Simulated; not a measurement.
## Structures of CuRu₂: which is lowest?

Plane-wave DFT with scalar-relativistic PAW potentials, cutoff 420 eV, Γ-centred meshes chosen by cell and gap, Gaussian smearing with energies taken to zero width. Every cell was relaxed (cell and atoms) in a run of its own, within the symmetry of its start. Functional: PBE.

Relaxed structures (starts from databases or built by putting these elements on another compound's sites):
A. P6/mmm, 3 atoms in the computed cell, a = 4.296 Å, c = 2.584 Å; sites (symmetry × multiplicity) Cu 6/mmm × 1, Ru -6m2 × 2; start: built
B. I4/mcm, 6 atoms in the computed cell, a = 6.008 Å, c = 4.484 Å; sites (symmetry × multiplicity) Cu 422 × 4, Ru m.2m × 8; start: built

Question: Rank them by energy. Could pressure change the order?

Answer:
| structure | group | E − E(lowest) (meV/atom) | V (Å³/atom) | gap on mesh (eV) |
| --- | --- | --- | --- | --- |
| A | P6/mmm | 0.0 | 13.77 | 0.00 |
| B | I4/mcm | 29.1 | 13.49 | 0.00 |

A is lowest, 29 meV/atom under B. The two lowest differ in volume by under 3 %, too little for a first-order estimate of what pressure does to that pair (other pairs aren't weighed here); with rigid cells even 3 % in favour of the higher one would need about 11 GPa. Other structures may lie lower than all of these, and vibrations aren't counted.

Time and hardware: of two timed runs behind this (PBE cell relaxation; inputs of 3 to 6 atoms), the shorter needed 51 s of wall time and the longer 1.8 min, on one thread of AMD EPYC 7R43 (Zen 3). Launch command: `dft run input.yaml --threads 1 --pin off --max-ram 2560MiB --backend cpu --events-out ev --progress --plain --runs-dir out`. The hosts were shared, and the program was a development build.
